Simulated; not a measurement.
Method: DFT PBE, scalar-relativistic, plane waves, PAW. All cells share a 420 eV cutoff and Γ-centred k meshes spaced about 0.3 Å⁻¹ or finer (0.25 for metals, 2π included). No spin polarisation.

Temperature and zero-point effects are left out.

Two forms of Cs3Rb3B were relaxed alike.

1.

```yaml
crystal:
  lattice:
    - [7.15295, 4.12976, 3.14893]
    - [-7.15295, 4.12976, 3.14893]
    - [0.00000, -8.25951, 3.14893]
  atoms:
    - { symbol: Cs, position: [0.58300, 0.90681, 0.90681] }
    - { symbol: Cs, position: [0.90681, 0.90681, 0.58300] }
    - { symbol: Cs, position: [0.90681, 0.58300, 0.90681] }
    - { symbol: Rb, position: [0.13020, 0.43872, 0.43872] }
    - { symbol: Rb, position: [0.43872, 0.43872, 0.13020] }
    - { symbol: Rb, position: [0.43872, 0.13020, 0.43872] }
    - { symbol: B, position: [0.57073, 0.57073, 0.57073] }
```

2.

```yaml
crystal:
  lattice:
    - [9.05066, 0.00000, 0.00000]
    - [-4.52533, 7.83810, 0.00000]
    - [0.00000, 0.00000, 8.29170]
  atoms:
    - { symbol: Cs, position: [0.33333, 0.66667, 0.01831] }
    - { symbol: Cs, position: [0.66667, 0.33333, 0.01831] }
    - { symbol: Cs, position: [0.00000, 0.00000, 0.07224] }
    - { symbol: Rb, position: [0.68369, 0.00000, 0.54336] }
    - { symbol: Rb, position: [0.00000, 0.68369, 0.54336] }
    - { symbol: Rb, position: [0.31631, 0.31631, 0.54336] }
    - { symbol: B, position: [0.00000, 0.00000, 0.69605] }
```

Task: Which would you expect to be lower, and how large is the difference?

Result: Cell 1 is lower, by 53 meV/atom. Cell 1 has space group R3m (No. 160), 79.7 Å³/atom and no gap on its mesh; cell 2 has space group P31m (No. 157), 84.0 Å³/atom and no gap. Counting Cs or Rb atoms around B (for each partner element, those within 1.25 times its shortest distance or 1.15 times the sum of covalent radii, where it is the nearest in units of that sum or under 1.3), cell 1 has B 6 and cell 2 has B 4. The denser one is the lower, and pressure would at first widen the difference. Even the lower one lies +0.55 eV/atom against the reference forms of the elements (uncorrected), so neither is stable at this level. In cell 1, around Cs lie 1 B at 3.43 Å, 1 Rb at 4.38 Å, 2 Cs at 4.63 Å and 5 Rb at 5.07–5.21 Å; around Rb lie 1 B at 3.38 Å, 1 Cs at 4.38 Å, 2 Rb at 4.41 Å and 5 Cs at 5.07–5.21 Å; B is surrounded by 3 Rb at 3.38 Å and 3 Cs at 3.43 Å. In cell 2, Cs on a site of symmetry 3 is surrounded by 3 Rb at 5.01 Å, 6 Cs at 5.23–5.24 Å, 3 Rb at 5.34 Å and 3 B at 5.87 Å; Rb is surrounded by 1 B at 3.13 Å, 6 Cs at 4.84–5.34 Å and 2 Rb at 4.96 Å; B has 1 Cs at 3.12 Å, 3 Rb at 3.13 Å, 1 Cs at 5.17 Å and 6 Cs at 5.87 Å; 1 more site not described. Both come from trial cells of a structure search, whose lowest cell (P1, 80.6 Å³/atom) lies 40 meV/atom below the lower of the two.

A magnetic state wasn't ruled out in cells without spin, among them R3m, P31m. Cells relaxed within their symmetry can be saddle points. Some candidate types were left out of the draw beforehand, so a known form may be missing.

Timing: 3 of the runs behind this (PBE cell relaxation; inputs of 7 atoms) took 2 to 10 min of wall time each, on one thread of Arm Neoverse V1. Launch command: `dft run input.yaml --threads 1 --pin off --max-ram 2560MiB --backend cpu --events-out ev --progress --plain --runs-dir out`. The hosts were shared with other jobs. The program was a development build.
